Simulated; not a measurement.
**(10−10) slabs of wurtzite AlAs: levels below vacuum by thickness and ending**

Calculated with an electronic-structure code (density functional theory, PAW, plane waves); no spin–orbit coupling unless a column names it. Both faces alike, 1×1 cell, over 10 Å of vacuum, atoms relaxed with PBEsol at the bulk lattice; levels by HSE06 on a 3×4×1 mesh. Either level can be a surface state, most often on bare faces.

```tsv
ending	thickness as cut (Å)	top filled level below vacuum (eV)	lowest empty level below vacuum (eV)	gap (eV)	PBEsol gap (eV)
bare	11.6	5.81	3.68	2.12	1.47
bare	18.5	5.80	3.65	2.15	1.47
bare	25.4	5.80	3.63	2.17	1.49
```

The filled edge barely moves with thickness, while the lowest empty level shifts slightly towards vacuum and the HSE06 gap widens from 2.12 to 2.17 eV. Quantum confinement would do the reverse: as the slab thickens, the empty level should sink, the filled level rise and the gap close. The band edges of these slabs therefore don't behave like those of a simple quantum well.

This suggests that at least the empty edge is held at the faces, probably in Al dangling orbitals. On this nonpolar surface, electrons pass from Al to the more electronegative As, leaving filled As lone pairs and empty Al orbitals, so a gap can survive without passivation. Weakening coupling between the two faces could account for the small upward drift of the empty level, though the shift is too slight to establish that mechanism.

The near-constant filled level supports a thickness-insensitive ionization energy for this relaxed bare surface, but the steady gap is not evidence of convergence to the bulk wurtzite gap.

Time and hardware: 10 timed runs behind this (inputs of 4 to 32 atoms) took 2.1 s to 2.2 min of wall time each (median 12 s), on one NVIDIA GB200 or GB300 GPU, with 8 threads of Arm Neoverse V2. Among them: PBEsol single point (4 atoms), 2.1 s on one NVIDIA GB200 GPU, with 8 threads; HSE06 single point (4 runs, 4 to 32 atoms), 10 s to 2.2 min each on one NVIDIA GB200 or GB300 GPU, with 8 threads. Each time covers all that its run computed. The hosts were shared with other jobs. The program was a development build.
